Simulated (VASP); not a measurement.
# CuO (P-6m2) in VASP: a series of runs

One crystal, CuO, is run at these levels: PBE; tasks: optical spectrum, density of states, electric field gradients, core levels.

Program: VASP 6.6.1. These are calculated values, not measurements. Logs are shortened: lines on timing, memory, paths and dates and some standing lists are left out, and cuts for length are marked.

## 1. The structure

It takes space group P-6m2 (No. 187, hexagonal). The conventional cell has a = 2.836 Å, b = 2.836 Å, c = 2.768 Å, α = 90.00°, β = 90.00°, γ = 120.00°. Around Cu (site symmetry -6m2) lie 6 O at 2.14 Å. Around O (site symmetry -6m2) lie 6 Cu at 2.14 Å.

Measurements of this composition are mostly on another form, of space group No. 15.

## 2. Optical spectrum, PBE

Input file INCAR:

```
SYSTEM = CuO
PREC = Accurate
ENCUT = 520
EDIFF = 1E-6
ISMEAR = 0
SIGMA = 0.02
LREAL = .False.
LASPH = .True.
NELM = 100
ALGO = Fast
ISIF = 2
LWAVE = .False.
LCHARG = .False.
GGA = PE
LOPTICS = .True.
NBANDS = 56
NEDOS = 2000
CSHIFT = 0.1
```

Input file KPOINTS:

```
Automatic mesh
0
Gamma
  11 11 10
  0 0 0
```

Input file POSCAR:

```
CuO
1.0
    2.8363251100      0.0000000000      0.0000000000
   -1.4181625500      2.4563296000      0.0000000000
    0.0000000000      0.0000000000      2.7681127800
Cu O
1 1
Direct
    0.0000000000      0.0000000000      0.0000000000
    0.6666666667      0.3333333333      0.5000000000
```

Potentials or basis: VASP PAW PBE potentials, release 64 (Cu, O).

Started as:

```sh
> cat potpaw_PBE.64/Cu/POTCAR potpaw_PBE.64/O/POTCAR > POTCAR
> mpirun -np 1 vasp_std > vasp.out
```

OUTCAR:

```text
SYSTEM = CuO
   PREC = Accurate
   ENCUT = 520
   EDIFF = 1E-6
   ISMEAR = 0
   LREAL = .False.
   LASPH = .True.
   NELM = 100
   ISIF = 2
   GGA = PE

 ion  position               nearest neighbor table
   1  0.000  0.000  0.000-   2 2.14   2 2.14   2 2.14   2 2.14   2 2.14   2 2.14
   2  0.667  0.333  0.500-   1 2.14   1 2.14   1 2.14   1 2.14   1 2.14   1 2.14

  LATTYP: Found a hexagonal cell.
 ALAT       =     2.8363251100
 C/A-ratio  =     0.9759504544

  Lattice vectors:

 A1 = (   2.8363251100,   0.0000000000,   0.0000000000)
 A2 = (  -1.4181625500,   2.4563296000,   0.0000000000)
 A3 = (   0.0000000000,   0.0000000000,   2.7681127800)

Analysis of symmetry for initial positions (statically):
=====================================================================
 Subroutine PRICEL returns:
 Original cell was already a primitive cell.

 Routine SETGRP: Setting up the symmetry group for a
 hexagonal supercell.

 Subroutine GETGRP returns: Found 12 space group operations
 (whereof 12 operations were pure point group operations)
 out of a pool of 24 trial point group operations.

The static configuration has the point symmetry D_3h.

Analysis of symmetry for dynamics (positions and initial velocities):
=====================================================================
 Subroutine PRICEL returns:
 Original cell was already a primitive cell.

 Routine SETGRP: Setting up the symmetry group for a
 hexagonal supercell.

[... 724 lines left out ...]
  Total        0.3735974      0.3735974     -0.8745058      0.0000000      0.0000000      0.0000000
  in kB       31.0375866     31.0375866    -72.6518762      0.0000001      0.0000000      0.0000000
  external PRESSURE =      -3.5255677 kB  Pullay stress =       0.0000000 kB

 VOLUME and BASIS-vectors are now :
 -----------------------------------------------------------------------------
  energy-cutoff  :      520.00
  volume of cell :       19.29
      direct lattice vectors                 reciprocal lattice vectors
     2.836325110  0.000000000  0.000000000     0.352568892  0.203555744  0.000000000
    -1.418162550  2.456329600  0.000000000     0.000000000  0.407111489  0.000000000
     0.000000000  0.000000000  2.768112780     0.000000000  0.000000000  0.361256957

 POSITION                                       TOTAL-FORCE (eV/Angst)
 -----------------------------------------------------------------------------------
      0.00000      0.00000      0.00000         0.000000     -0.000000      0.000000
      1.41816      0.81878      1.38406        -0.000000      0.000000      0.000000
 -----------------------------------------------------------------------------------
    total drift:                                0.000000     -0.000000      0.000000

  FREE ENERGIE OF THE ION-ELECTRON SYSTEM (eV)
  ---------------------------------------------------
  free  energy   TOTEN  =        -9.1360294150 eV

  energy  without entropy=       -9.1348602114  energy(sigma->0) =       -9.13544481

 electrical conductivity sigma (Mega S m-1) (frequency dependency in vasprun.xml)
  --------------------------------------------------------------------------------------
       0.009       0.000       0.000
       0.000       0.009      -0.000
       0.000       0.000       0.224

  frequency dependent IMAGINARY DIELECTRIC FUNCTION (independent particle, no local field effects) density-density
     E(ev)      X         Y         Z        XY        YZ        ZX
  --------------------------------------------------------------------------------------------------------------
     0.00000     0.00000     0.00000     0.00000     0.00000     0.00000     0.00000
     1.38736    19.10968    19.10968    25.77594     0.00000    -0.00000     0.00000
     2.77471     1.91066     1.91066     2.84637     0.00000    -0.00000     0.00000
     4.16207     2.69685     2.69685     5.70151     0.00000     0.00000     0.00000
     5.54943     1.53757     1.53757     2.71999     0.00000     0.00000     0.00000
     6.93678     5.71656     5.71656     3.81004     0.00000    -0.00000     0.00000
[... 92 lines left out ...]
   135.96094     0.00011     0.00011     0.00010     0.00000    -0.00000    -0.00000
   137.34830     0.00010     0.00010     0.00010     0.00000    -0.00000    -0.00000

  frequency dependent      REAL DIELECTRIC FUNCTION (independent particle, no local field effects) density-density
     E(ev)        X           Y           Z          XY          YZ          ZX
  --------------------------------------------------------------------------------------------------------------
     0.00000    22.16964    22.16964    16.94849     0.00000     0.00000     0.00000
     1.38736     2.84117     2.84117    15.32400     0.00000    -0.00000    -0.00000
     2.77471    -0.24933    -0.24933    -0.76184    -0.00000     0.00000    -0.00000
     4.16207     3.73220     3.73220     3.99604     0.00000     0.00000    -0.00000
     5.54943     3.75384     3.75384     1.20242     0.00000     0.00000     0.00000
     6.93678     3.19985     3.19985     1.80447     0.00000    -0.00000    -0.00000
[... 92 lines left out ...]
   135.96094     0.94121     0.94121     0.94331    -0.00000    -0.00000     0.00000
   137.34830     0.94266     0.94266     0.94473    -0.00000    -0.00000     0.00000

  frequency dependent IMAGINARY DIELECTRIC FUNCTION (independent particle, no local field effects) current-current
     E(ev)      X         Y         Z        XY        YZ        ZX
  --------------------------------------------------------------------------------------------------------------
     0.00000    61.16182    61.16182    46.00568     0.00000    -0.00000    -0.00000
     1.38736    19.26487    19.26487    27.80438     0.00000    -0.00000    -0.00000
     2.77471     1.81675     1.81675     2.71175     0.00000     0.00000     0.00000
     4.16207     2.82950     2.82950     5.83946     0.00000    -0.00000     0.00000
     5.54943     1.63762     1.63762     2.72534     0.00000    -0.00000    -0.00000
     6.93678     5.77770     5.77770     3.83305     0.00000    -0.00000    -0.00000
[... 92 lines left out ...]
   135.96094     0.00002     0.00002     0.00002     0.00000     0.00000     0.00000
   137.34830     0.00002     0.00002     0.00002     0.00000     0.00000     0.00000

  frequency dependent      REAL DIELECTRIC FUNCTION (independent particle, no local field effects) current-current
     E(ev)        X           Y           Z          XY          YZ          ZX
  --------------------------------------------------------------------------------------------------------------
     0.00000    21.40390    21.40390    16.62448     0.00000    -0.00000    -0.00000
     1.38736     0.20327     0.20327    11.67958    -0.00000    -0.00000     0.00000
     2.77471    -0.36704    -0.36704    -0.94710    -0.00000    -0.00000     0.00000
     4.16207     3.61021     3.61021     3.71343     0.00000     0.00000    -0.00000
     5.54943     3.70153     3.70153     1.10880     0.00000    -0.00000     0.00000
     6.93678     3.03771     3.03771     1.69644     0.00000     0.00000     0.00000
[... 92 lines left out ...]
   135.96094     0.94121     0.94121     0.94332    -0.00000    -0.00000    -0.00000
   137.34830     0.94267     0.94267     0.94474    -0.00000    -0.00000    -0.00000
```

OSZICAR:

```text
N       E                     dE             d eps       ncg     rms          rms(c)
DAV:   1     0.140015644246E+03    0.14002E+03   -0.43313E+03 15480   0.470E+02
DAV:   2     0.275462862126E+00   -0.13974E+03   -0.11691E+03 11360   0.155E+02
DAV:   3    -0.120241571497E+02   -0.12300E+02   -0.11612E+02 12944   0.356E+01
DAV:   4    -0.121543924927E+02   -0.13024E+00   -0.12996E+00 12832   0.359E+00
DAV:   5    -0.121545283623E+02   -0.13587E-03   -0.13587E-03 12552   0.114E-01    0.116E+01
RMM:   6    -0.114329118190E+02    0.72162E+00   -0.53185E-01 15547   0.309E+00    0.112E+01
RMM:   7    -0.920846988413E+01    0.22244E+01   -0.34840E-02 15429   0.703E-01    0.179E+00
RMM:   8    -0.914951724749E+01    0.58953E-01   -0.58708E-03 16232   0.307E-01    0.838E-01
RMM:   9    -0.913699093094E+01    0.12526E-01   -0.87233E-03 16167   0.372E-01    0.290E-01
RMM:  10    -0.913676535423E+01    0.22558E-03   -0.10112E-03 16656   0.121E-01    0.208E-01
RMM:  11    -0.913604115764E+01    0.72420E-03   -0.12848E-04 16625   0.432E-02    0.267E-02
RMM:  12    -0.913603401601E+01    0.71416E-05   -0.20251E-05 16258   0.147E-02    0.178E-02
RMM:  13    -0.913602975666E+01    0.42593E-05   -0.34190E-06 16266   0.642E-03    0.206E-03
RMM:  14    -0.913602941498E+01    0.34168E-06   -0.51229E-07 12027   0.205E-03
   1 F= -.91360294E+01 E0= -.91354448E+01  d E =-.116920E-02
 imaginary and real dielectric function
```

stdout:

```text
POSCAR found type information on POSCAR CuO
 POSCAR found :  2 types and       2 ions
 scaLAPACK will be used
 LDA part: xc-table for (Slater+PW92), standard interpolation
 POSCAR, INCAR and KPOINTS ok, starting setup
 FFT: planning ... GRIDC
 FFT: planning ... GRID_SOFT
 FFT: planning ... GRID
 WAVECAR not read
 entering main loop
WARNING in EDDRMM: call to ZHEGV failed, returncode =   6  3     30
WARNING in EDDRMM: call to ZHEGV failed, returncode =   6  3     43
WARNING in EDDRMM: call to ZHEGV failed, returncode =   6  3     26
WARNING in EDDRMM: call to ZHEGV failed, returncode =   6  3     25
WARNING in EDDRMM: call to ZHEGV failed, returncode =   6  3     36
 optical routines
 imaginary and real dielectric function
 recalculating local potential from charge density
 direction            1
 direction            2
 direction            3
```

Wall time 42 s (1 thread of Intel Xeon 6975P-C (Granite Rapids), shared host); peak memory 0.23 GiB.

Results:

* Free energy: -9.1360 eV
* Pressure: -0.4 GPa
* Band gap on the k mesh: none (metal or under the smearing width)

Dielectric function (mean over the directions given):
| energy (eV) | real part | imaginary part |
| --- | --- | --- |
| 0.28 | 21.58 | 0.99 |
| 1.25 | 13.65 | 19.67 |
| 2.29 | -3.04 | 4.17 |
| 3.33 | 2.97 | 2.05 |
| 4.37 | 3.15 | 3.66 |
| 5.41 | 2.49 | 2.37 |
| 6.45 | 4.41 | 3.94 |
| 7.49 | 0.74 | 5.05 |
| 8.53 | 1.20 | 2.51 |
| 9.57 | 1.20 | 2.03 |
| 10.61 | 2.07 | 2.13 |
| 11.65 | 0.48 | 3.22 |
| 12.69 | 0.81 | 1.79 |
| 13.73 | 0.76 | 2.08 |
| 14.78 | 0.96 | 2.13 |
| 15.82 | 0.97 | 2.05 |
| 16.86 | 0.94 | 1.95 |
| 17.90 | 0.74 | 2.08 |
| 18.94 | -0.11 | 1.71 |
| 19.98 | -0.18 | 1.28 |

Caveat: spectra need much finer meshes, so this one isn't converged; independent-particle spectra lack excitons; the intraband (Drude) part of a metal's response may be missing; an odd number of electrons without spin polarisation forces a metal; a magnetic or distorted state may lie lower; the run has no spin polarisation; semilocal functionals often make such compounds metallic where correlation or magnetic order opens a gap, which also shifts bond lengths. With open d or f shells a metallic result of PBE can be an artefact of self-interaction; +U or a hybrid may open a gap.

## 3. Density of states, PBE

POSCAR is that of step 2.

Input file INCAR.step1:

```
SYSTEM = CuO
  PREC = Accurate
  ENCUT = 520
  EDIFF = 1E-6
  ISMEAR = 0
  SIGMA = 0.02
  LREAL = .FALSE.
  LASPH = .TRUE.
  NELM = 80
  ALGO = Normal
  ISIF = 2
  LWAVE = .FALSE.
  LCHARG = .TRUE.
  LMAXMIX = 4
  GGA = PE
```

Input file KPOINTS.step1:

```
Automatic mesh
0
G
  11 11 10
  0 0 0
```

Input file INCAR.step2:

```
SYSTEM = CuO
  PREC = Accurate
  ENCUT = 520
  EDIFF = 1E-6
  ISMEAR = -5
  SIGMA = 0.02
  LREAL = .FALSE.
  LASPH = .TRUE.
  NELM = 80
  ALGO = Normal
  ISIF = 2
  LWAVE = .FALSE.
  LCHARG = .FALSE.
  LMAXMIX = 4
  GGA = PE
  LORBIT = 11
  NEDOS = 2001
  ICHARG = 11
```

Input file KPOINTS.step2:

```
Automatic mesh
0
G
  17 17 15
  0 0 0
```

Potentials or basis: VASP PAW PBE potentials, release 64 (Cu, O).

Started as:

```sh
> cat potpaw_PBE.64/Cu/POTCAR potpaw_PBE.64/O/POTCAR > POTCAR
> cp INCAR.step1 INCAR
> cp KPOINTS.step1 KPOINTS
> mpirun -np 1 vasp_std > vasp.out
> cp INCAR.step2 INCAR
> cp KPOINTS.step2 KPOINTS
> mpirun -np 1 vasp_std > vasp.out
```

Run time: 21 s. Hardware: 1 thread of Intel Xeon 6975P-C (Granite Rapids), shared host; peak memory 0.18 GiB.

The run converged. Its results:

```yaml
Valence_electrons_inside_the_program's_atomic_spheres: Cu 9.77; O 4.90
```

Levels at points of the mesh, in eV from the Fermi level:
```
           k point  band 5  band 6  band 7  band 8  band 9  band 10  band 11  band 12
(0.00, 0.00, 0.00)   -2.59   -1.73   -1.73   -0.12   -0.12     1.11    15.19    16.70
```

States per cell in windows of 1 eV (zero at the Fermi level; states under -8 eV left out):
```tsv
from (eV)	total	Cu1_d	O2_p	Cu1_s	Cu1_p	O2_s	O2_d
-8.0	0.06	0.00	0.02	0.01	0.00	0.00	0.00
-7.0	0.74	0.09	0.29	0.09	0.03	0.00	0.00
-6.0	1.57	0.30	0.65	0.09	0.07	0.01	0.00
-5.0	1.83	0.55	0.76	0.03	0.08	0.01	0.00
-4.0	1.88	0.81	0.70	0.01	0.04	0.00	0.00
-3.0	2.03	1.77	0.07	0.01	0.02	0.00	0.00
-2.0	4.45	3.99	0.22	0.03	0.02	0.04	0.00
-1.0	2.31	1.45	0.62	0.02	0.04	0.01	0.00
0.0	1.06	0.57	0.40	0.00	0.01	0.00	0.00
1.0	0.01	0.00	0.00	0.00	0.00	0.00	0.00
2.0	0.05	0.00	0.01	0.01	0.00	0.01	0.00
3.0	0.10	0.00	0.03	0.03	0.01	0.01	0.00
4.0	0.18	0.01	0.05	0.04	0.01	0.02	0.00
5.0	0.50	0.03	0.10	0.13	0.05	0.02	0.00
6.0	0.95	0.07	0.21	0.21	0.12	0.03	0.00
7.0	0.18	0.01	0.04	0.02	0.04	0.01	0.00
```

Caveat: an odd number of electrons without spin polarisation forces a metal; a magnetic or distorted state may lie lower; the run has no spin polarisation; semilocal functionals often make such compounds metallic where correlation or magnetic order opens a gap, which also shifts bond lengths; tetrahedron occupations give inexact forces and stress in metals.

[end of part 1 of 2]
